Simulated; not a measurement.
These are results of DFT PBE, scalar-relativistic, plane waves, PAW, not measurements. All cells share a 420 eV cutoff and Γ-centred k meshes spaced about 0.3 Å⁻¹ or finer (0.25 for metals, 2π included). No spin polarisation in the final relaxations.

These are static total energies at zero pressure. All come from trial cells, and lower structures may exist.

**Question.** Order these relaxed structures of Mg6ZrN by energy, lowest first, with the energy over the lowest of them.
A.

```
CELL_PARAMETERS angstrom
3.22126 0.00000 0.00000
-1.61063 2.78970 0.00000
0.00000 0.00000 18.00839
ATOMIC_POSITIONS crystal
Mg 0.33333 0.66667 0.13876
Mg 0.00000 0.00000 0.28612
Mg 0.66667 0.33333 0.85675
Mg 0.33333 0.66667 0.42813
Mg 0.00000 0.00000 0.56917
Mg 0.33333 0.66667 0.71146
Zr 0.00000 0.00000 0.00234
N 0.66667 0.33333 0.07227
```

B.

```
CELL_PARAMETERS angstrom
3.23407 0.00000 0.00000
0.00000 3.23407 0.00000
0.00000 0.00000 30.97922
ATOMIC_POSITIONS crystal
Mg 0.50000 0.00000 0.60760
Mg 0.00000 0.50000 0.53579
Mg 0.00000 0.50000 0.39240
Mg 0.50000 0.00000 0.46421
Mg 0.00000 0.50000 0.82170
Mg 0.50000 0.00000 0.75091
Mg 0.00000 0.50000 0.67937
Mg 0.00000 0.50000 0.10964
Mg 0.50000 0.00000 0.89036
Mg 0.50000 0.00000 0.17830
Mg 0.00000 0.50000 0.24909
Mg 0.50000 0.00000 0.32063
Zr 0.00000 0.50000 0.96451
Zr 0.50000 0.00000 0.03549
N 0.00000 0.50000 0.03676
N 0.50000 0.00000 0.96324
```

C.

```
CELL_PARAMETERS angstrom
-1.59265 1.59265 15.87563
1.59265 -1.59265 15.87563
1.59265 1.59265 -15.87563
ATOMIC_POSITIONS crystal
Mg 0.14268 0.14268 0.00000
Mg 0.71390 0.71390 0.00000
Mg 0.28610 0.28610 0.00000
Mg 0.85732 0.85732 0.00000
Mg 0.57272 0.57272 0.00000
Mg 0.42728 0.42728 0.00000
Zr 0.00000 0.00000 0.00000
N 0.50000 0.50000 0.00000
```

**Answer.** B (0 meV/atom), C (58 meV/atom), A (108 meV/atom). Forms: B P4/nmm; C I4/mmm; A P3m1. Counting Mg or Zr atoms around N (for each partner element, those within 1.25 times its shortest distance or 1.15 times the sum of covalent radii, where it is the nearest in units of that sum or under 1.3; a plus sign parts groups by distance over the sum of covalent radii): B has N 5+1; C has N 4+2; A has N 3+3.

A magnetic state wasn't ruled out in cells without spin, among them P3m1. With atoms moved at random, P4/nmm came back. Without a clear test, and held by symmetry: I4/mmm and P3m1.

Some types were kept out of the candidates beforehand, so the set may lack a known form.

Cost: 6 of the runs behind this (PBE cell relaxation; inputs of 8 to 16 atoms) took 28 s to 5 min of wall time each (median 97 s), on one thread of Intel Xeon Platinum 8375C (Ice Lake). Launch command: `dft run input.yaml --threads 1 --pin off --max-ram 2560MiB --backend cpu --events-out ev --progress --plain --runs-dir out`. The hosts were shared, and the program was a development build.
